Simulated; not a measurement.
## Calculated with an electronic-structure code: MnO2, settings compared

Run with:

```bash
dft run input.yaml --threads 1 --pin off --max-ram 2560MiB --backend cpu --events-out ev --progress --plain --runs-dir out
```

The input file (plane waves):

```yaml
crystal:
  lattice:
    - [4.52757861, 0.0, 0.0]
    - [0.0, 4.52757861, 0.0]
    - [0.0, 0.0, 2.97621139]
  atoms:
    - { symbol: Mn, position: [0.0, 0.0, 0.0], spin: 3.0 }
    - { symbol: Mn, position: [0.5, 0.5, 0.5], spin: 3.0 }
    - { symbol: O, position: [0.304, 0.304, 0.0] }
    - { symbol: O, position: [0.696, 0.696, 0.0] }
    - { symbol: O, position: [0.804, 0.196, 0.5] }
    - { symbol: O, position: [0.196, 0.804, 0.5] }
kpoints:
  mp_grid: { grid: [4, 4, 6], shift: [0, 0, 0] }
magnetization:
  spin_polarized: true
scf:
  occupations: { method: fermi_dirac, width: 0.0432 }
hamiltonian:
  pseudopotentials: { kind: paw }
  xc: r2scan
  hubbard:
    projectors: all-electron-ortho-atomic
    sites: [{ species: Mn, l: d, u_eff: 2.95 }]
basis:
  ecutwfc: 500
output:
  forces: true
  stress: true
  eigenvalues: true
```

Origin of the cell: a known structure type with other elements, at an estimated volume, so it need not be a known compound.

Output of this run (shortened):

```
Mn: projections on atomic orbitals take those of the free atom [Ne] 3s2 3p6 3d5 4s2, of charge +0.00 (hamiltonian.pseudopotentials.projection_atoms); the dataset's partial waves leave at most […]
O: projections on atomic orbitals take those of the free atom [He] 2s2 2p4, of charge +0.00 (hamiltonian.pseudopotentials.projection_atoms); the dataset's partial waves leave at most 1.9e-8 o […]
Pseudopotentials: kind: paw
Pseudopotential: Mn, paw, valence charge 15, recommended cutoff 500 eV (meta_gga), Mn.paw
Pseudopotential: O, paw, valence charge 6, recommended cutoff 500 eV (meta_gga), O.paw
Functional definition: r2SCAN
  exchange = r2scan_x(k0 = k0, k1 = k1, a1 = a1)
  correlation = r2scan_c
Crystal: 6 atoms, lattice volume = 61.009 Å³
Basis set: ecut = 500 eV, 1575 PW (Γ), exchange–correlation on 144×144×96 points (64 copies of the dense FFT grid, shifted against one another)
Bands: 36, of which v1, the nominal top of the filled ones, is band 27 counted from 1 (26 counted from 0)
[… 11 lines left out …]
Initial density: superposition of atomic densities (chi_scale 0.1, normalization cell, long waves kept (reshape's long-wave potential 0.00 eV rms))
Starting moments: Σ|m| = 6 μB on 2 of 6 sites
Functional: x = r2scan, c = r2scan; τ floored in thin density (d = 2e-4 eV/Å³)
SCF iter   1: F=—  HF=-10078.511168 eV  Δρ=1.46e-1  dr2=2.14e1  dr2_τ=7.72e-2  dr2_m=1.60e0  M=6.334 μB ∫|m|=7.219 μB
SCF iter   2: F=—  HF=-10076.960082 eV  Δρ=4.25e-2  dr2=1.91e0  dr2_τ=1.15e-1  dr2_m=1.76e-1  M=6.007 μB ∫|m|=7.510 μB  defer=51  κ⁻¹=1.0e0(r=1)
SCF iter   3: F=—  HF=-10078.006466 eV  Δρ=2.43e-2  dr2=7.05e-1  dr2_τ=1.41e-2  dr2_m=1.62e-2  M=6.023 μB ∫|m|=7.689 μB  defer=69  κ⁻¹=1.6e-3(r=2)
SCF iter   4: F=—  HF=-10079.089455 eV  Δρ=2.24e-2  dr2=5.35e-1  dr2_τ=1.14e-2  dr2_m=2.74e-2  M=6.084 μB ∫|m|=7.857 μB  defer=69  κ⁻¹=1.9e-4(r=3)
SCF iter   5: F=—  HF=-10079.349149 eV  Δρ=1.01e-2  dr2=8.69e-2  dr2_τ=3.33e-3  dr2_m=7.28e-3  M=6.029 μB ∫|m|=7.751 μB  defer=69  κ⁻¹=6.3e-5(r=4)
[… 10 lines left out …]
SCF iter  16: F=—  HF=-10079.795575 eV  Δρ=7.76e-5  dr2=1.48e-6  dr2_τ=1.21e-7  dr2_m=1.28e-6  M=6.109 μB ∫|m|=7.512 μB  defer=69  κ⁻¹=1.2e-4(r=8)
SCF iter  17: F=—  HF=-10079.795614 eV  Δρ=5.66e-5  dr2=1.98e-6  dr2_τ=2.64e-8  dr2_m=2.44e-7  M=6.112 μB ∫|m|=7.504 μB  defer=69  κ⁻¹=4.6e-5(r=8)
SCF iter  18: F=—  HF=-10079.795616 eV  Δρ=3.09e-5  dr2=6.09e-7  dr2_τ=1.22e-8  dr2_m=3.65e-8  M=6.112 μB ∫|m|=7.502 μB  defer=69  κ⁻¹=1.1e-5(r=8)
SCF iter  19: F=—  HF=-10079.795618 eV  Δρ=1.09e-5  dr2=9.60e-8  dr2_τ=2.29e-9  dr2_m=1.93e-8  M=6.113 μB ∫|m|=7.501 μB  κ⁻¹=1.1e-5(r=8)
SCF iter  20: F=-10079.795618 eV  HF=-10079.795618 eV  Δρ=5.70e-6  dr2=2.97e-8  dr2_τ=5.46e-10  dr2_m=2.63e-9  M=6.113 μB ∫|m|=7.500 μB
SCF 1 converged in 20 iterations: F = -10079.795618 eV  dr2 = 2.97e-8
this state was not tested for a lower state beside it, because the mixer in use, unlike msr1, does not test its closes by its own steps (another_mixer; see scf.mixing.algorithm and scf.lower_state_search)
SCF converged after 20 iterations
Magnetization: 6.1128 μB (30.0564 up, 23.9436 down)
Absolute magnetization: 7.5230 μB (∫|ρ↑−ρ↓|, with the PAW one-centre terms)
Spin contamination: 0.3651 ħ² per cell (⟨S²⟩ above its minimum at these occupations)
Per-site moments (μB) at R_I (Å): [(2.948024, 0.802932), (2.948024, 0.802932), (-0.140972, 0.802932), (-0.140972, 0.802932), (-0.140972, 0.802932), (-0.140972, 0.802932)]
Free energy (F): -10079.795618 eV
Harris-Foulkes:  -10079.795618 eV  (|F-HF|=3.43e-9)
Internal energy: -10079.788701 eV  (E = F + TS)
E sigma→0 (E₀):  -10079.792160 eV
Entropy (-TS):   -0.006917 eV (-1.153 meV/atom)
Fermi energy:    8.445655 eV
--- Per-component energies (eV) ---
  E_band       = -731.460490
  E_kinetic    = 1289.918638
  E_local      = -5665.225158  (includes V_loc(G=0)·N_el)
  E_nonlocal   = 667.293212
  E_hartree    = 2214.578419
  E_xc         = -508.807182
  E_vxc        = -738.822282  (∫ρ·V_xc dr)
  E_hubbard    = 3.398069  (on-site DFT+U / exact-exchange correction)
  E_vhub       = -7.618459  (the Hubbard potential's part of the band-sum identity)
  E_paw        = -3249.206982  (= ΣΔE_a)
  E_vpaw       = -754.695846  (= ΣTr[D̂ρ^β])
  E_aug_tail   = 0.004201  (compensation charges beyond the density's cutoff)
  E_vtau       = 48.523663  (kinetic-family band-sum trace: ∫τ·v_τ [+ j·A + Jᵃ·Aᵃ] dr)
[… 8 lines left out …]
  atom   3  O      0.289645     0.289645    -0.000000
  atom   4  O     -0.289645    -0.289645     0.000000
  atom   5  O      0.289645    -0.289645    -0.000000
  atom   6  O     -0.289645     0.289645     0.000000
  max |Σ_I F_I| component: 5.55e-17 eV/Å
--- Stress (GPa, compression-positive) ---
      -13.789001       0.000000      -0.000000
        0.000000     -13.789001       0.000000
       -0.000000       0.000000     -15.645397
  P = ⅓ Tr σ = -14.4078 GPa (-144.078 kbar)
Occupation matrices written to <dir>
```

The same input was run again with these changes:

1. `scf.lower_state_search` default → "off"; `magnetization` { spin_polarized: true } → { spin_polarized: true } (starts: ferro); `scf.n_extra_bands` default → 8; typed moments: Mn1 3, Mn2 3, O3 2, O4 2, O5 2, O6 1
2. `accuracy` default → medium; `kpoints.mp_grid.grid` [4, 4, 6] → [6, 6, 9]; `scf.occupations.width` 0.0432 → default; `scf.occupations.method` fermi_dirac → tetrahedron_uncorrected
3. `basis.ecutwfc` 500 → "51.4 Ry"; `magnetization` { spin_polarized: true } → { spin_polarized: true } (starts: random); typed moments: Mn1 4, Mn2 4, O3 -2, O4 2, O5 -1, O6 0.5
4. `basis.ecutrho_ratio` default → 1; `scf.max_iter` default → 80

| run | end | SCF iterations | P (GPa) | max force component (eV/Å) | gap on mesh (eV) | moment (μB) | ΔE(σ→0) (meV/atom) |
| --- | --- | --- | --- | --- | --- | --- | --- |
| base | converged | 20 | -14.41 | 0.290 | none | 6.11 | 0 |
| 1 | converged | 21 | -14.41 | 0.290 | none | 6.11 | 0.00 |
| 2 | converged | 20 | -15.00 | 0.314 | none | 6.05 | 1.19 |
| 3 | converged | 24 | -14.42 | 0.290 | none | 6.11 | -3.75 |
| 4 | converged | 26 | -11.06 | 0.243 | none | 6.11 | -170.88 |

Energies are compared only where functional, datasets, charge and starting cell are the same.

Not properties of the system: run 4 (a density cutoff below four times the waves').

Caveats of the base run: one start, so the magnetic state may not be the lowest; the k mesh is coarse if the cell is a metal.

Run 3: a starting moment was lost.
Run 4: the cutoff lies below the datasets' advice.

The base run took 21 s of wall time on 1 CPU thread(s) of a shared host, from the program's own first density.
